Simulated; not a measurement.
Theory: DFT PBE, scalar-relativistic, plane waves, PAW. Several structures of Ca₃Zr₂N were relaxed, and the powder pattern of one of them was computed from 10° to 70° in 2θ (λ = 1.5406 Å; lines under 1 % are left out).

Cu Kα1 powder pattern (kinematic, no thermal factors).
| 2θ (°) | relative intensity |
| --- | --- |
| 13.54 | 11 |
| 20.37 | 4 |
| 26.31 | 1 |
| 27.20 | 30 |
| 27.27 | 2 |
| 29.70 | 100 |
| 33.50 | 19 |
| 34.28 | 25 |
| 37.55 | 23 |
| 38.20 | 1 |
| 38.26 | 33 |
| 40.09 | 26 |
| 41.42 | 8 |
| 43.09 | 21 |
| 43.72 | 2 |
| 47.03 | 14 |
| 51.75 | 11 |
| 54.16 | 17 |
| 54.65 | 2 |
| 56.10 | 1 |
| 56.23 | 19 |
| 57.14 | 3 |
| 58.46 | 1 |
| 61.64 | 6 |
| 62.99 | 21 |
| 63.11 | 3 |
| 65.20 | 5 |
| 65.68 | 13 |
| 68.23 | 12 |
| 69.63 | 4 |

Task: Which structure gives it?
A.

```
Ca Zr N
1.0
     3.08879    0.00000    0.00000
     0.00000    3.08879    0.00000
     0.00000    0.00000   14.56382
Ca Zr N
3 2 1
Direct
  0.00000 0.00000 0.90984
  0.00000 0.00000 0.09016
  0.00000 0.00000 0.50000
  0.50000 0.50000 0.31086
  0.50000 0.50000 0.68914
  0.50000 0.50000 0.00000
```

B.

```
Ca Zr N
1.0
     3.38439    0.00000    0.00000
     0.00000    3.38439    0.00000
     0.00000    0.00000   13.06872
Ca Zr N
3 2 1
Cartesian
  1.6922 0.0000 4.9139
  0.0000 1.6922 8.1548
  0.0000 0.0000 0.0000
  1.6922 0.0000 10.6956
  0.0000 1.6922 2.3731
  1.6922 1.6922 0.0000
```

C.

```
Ca Zr N
1.0
     7.10827    0.00000    0.00000
    -3.55413    6.15594    0.00000
     0.00000    0.00000    6.56767
Ca Zr N
3 2 1
Direct
  0.50000 0.00000 0.00000
  0.00000 0.50000 0.00000
  0.50000 0.50000 0.00000
  0.00000 0.00000 0.21107
  0.00000 0.00000 0.78893
  0.00000 0.00000 0.50000
```

Result: B. Its strongest line, at 2θ = 29.70°, has d = λ/(2 sin θ) = 3.005 Å and is the (1 0 2) reflection of the conventional P-4m2 cell with a = 3.384 Å, c = 13.069 Å. The others have their strongest lines at 34.4° (A); 14.4° (C).

The cells needn't be stable.
